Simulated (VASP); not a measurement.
Here is a VASP 6.6.1 calculation.

Contents of INCAR:

```
SYSTEM = CaS
  PREC = Accurate
  ENCUT = 600
  EDIFF = 1E-7
  ISMEAR = 0
  SIGMA = 0.02
  LREAL = .False.
  LASPH = .True.
  NELM = 80
  ALGO = Normal
  ISIF = 3
  LWAVE = .False.
  LCHARG = .False.
  GGA = CA
  IBRION = 2
  NSW = 60
  EDIFFG = -0.01
  LATTICE_CONSTRAINTS = .FALSE. .FALSE. .TRUE.
```

The input KPOINTS:

```
regular mesh
0
Gamma
  7 7 6
  0 0 0
```

File POSCAR:

```
CaS
1.0
    4.1140351392      0.0000000000      0.0000000000
    0.0000000000      4.1140351392      0.0000000000
    0.0000000000      0.0000000000      5.5716102163
Ca S
2 2
Direct
    0.0000000000      0.0000000000      0.0000000000
    0.5000000000      0.5000000000      0.5000000000
    0.5000000000      0.5000000000      0.0000000000
    0.0000000000      0.0000000000      0.5000000000
```

Potentials or basis: VASP PAW LDA potentials, release 64 (Ca_sv, S).

Command:

```console
$ cat potpaw_LDA.64/Ca_sv/POTCAR potpaw_LDA.64/S/POTCAR > POTCAR
$ mpirun -np 1 vasp_std > vasp.out
```

(1) Predict the space group after relaxing (to 0.05 Å).

(2) Predict the band gap on the k mesh.

(3) Estimate the relaxed volume.

## Answers

(1) I4/mmm (No. 139).

(2) 2.10 eV.

(3) 23.28 Å³/atom.

Caveat: an odd mesh through Γ misses points on the zone boundary, where band edges often lie.

Timing: the LDA cell relaxation behind this (4 atoms in its input) took 99 s (wall time) on one MPI rank of Intel Xeon Platinum 8488C (Sapphire Rapids). The host was shared with other jobs.
